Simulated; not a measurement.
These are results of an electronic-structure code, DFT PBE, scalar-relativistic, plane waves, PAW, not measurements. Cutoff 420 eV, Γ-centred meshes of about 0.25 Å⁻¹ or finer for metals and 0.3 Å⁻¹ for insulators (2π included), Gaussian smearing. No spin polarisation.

Temperature and zero-point effects are left out.

Two relaxed structures of ScGa₃N₂:

A. Space group P-3m1 (No. 164), trigonal, a = 3.183 Å, c = 9.057 Å. Sc has 6 N at 2.24 Å, 6 Ga at 3.10 Å and 6 Sc at 3.18 Å; Ga on a site of symmetry -3m has 6 Ga at 2.74 Å and 6 Ga at 3.18 Å; Ga on a site of symmetry 3m is surrounded by 3 N at 2.20 Å, 3 Ga at 2.74 Å, 3 Sc at 3.10 Å and 6 Ga at 3.18 Å; N has 3 Ga at 2.20 Å and 3 Sc at 2.24 Å.

B. Space group Pm (No. 6), monoclinic, a = 5.154 Å, b = 3.151 Å, c = 5.678 Å, β = 108.4°. Sc is surrounded by 1 N at 2.19 Å, 2 N at 2.34 Å, 3 Ga at 2.74–2.84 Å, 2 Ga at 3.02 Å and 2 Sc at 3.15 Å; around Ga on its first site lie 1 N at 1.91 Å, 2 N at 2.10 Å, 1 Sc at 2.74 Å, 2 Ga at 2.76 Å and 6 Ga at 3.15–3.37 Å; Ga on its second site is surrounded by 1 Ga at 2.53 Å, 2 Ga at 2.76 Å, 2 Sc at 2.84 Å and 1 N at 2.86 Å; Ga on its third site is surrounded by 3 N at 1.97–2.00 Å, 1 Ga at 2.53 Å and 2 Sc at 3.02 Å; N on its first site has 3 Ga at 1.91–1.97 Å and 1 Sc at 2.19 Å; 1 more site not described.

**Question.** Which is lower in energy, and by how much?

**Answer.** A is lower, by 196 meV/atom. A has space group P-3m1 (No. 164), 13.2 Å³/atom and no gap on its mesh; B has space group Pm (No. 6), 14.6 Å³/atom and no gap. Counting N atoms around Ga and Sc (those within 1.25 times the shortest such distance or 1.15 times the sum of covalent radii, 1.27 where that leaves under three; a plus sign parts nearer from farther groups; the shortest distance is added where it exceeds 1.18 times the sum of covalent radii; a slash parts the counts of unlike sites), A has Sc 6, Ga 3/6 from 3.7 Å and B has Sc 3, Ga 1+2/3/1+4 from 2.9 Å. The denser one is the lower, and pressure would at first widen the difference. Both come from trial cells of a structure search.

The zero gap of Pm may come from the functional, which often closes small gaps, or the cell may be a true semimetal. Trial moments fell under 0.15 μB along the way in P-3m1 and Pm; another start might hold them. With atoms moved at random, A came back. B had no clear such test and can be a saddle point.

Wall-clock times, where recorded: PBE single point (3 runs, 6 atoms), 21 s to 1.8 min each on one thread; PBE cell relaxation (2 runs, 6 atoms), 97 s to 8.9 min each on one thread; PBE phonon run, 24 min on 3 threads. They ran on Arm Neoverse N1. Launch command of the longest: `dft run input.yaml --threads 3 --pin off --max-ram 7680MiB --backend cpu --events-out ev --progress --plain --runs-dir out`. The times give a sense of scale, and aren't a controlled comparison. The hosts were shared with other jobs. The program was a development build.
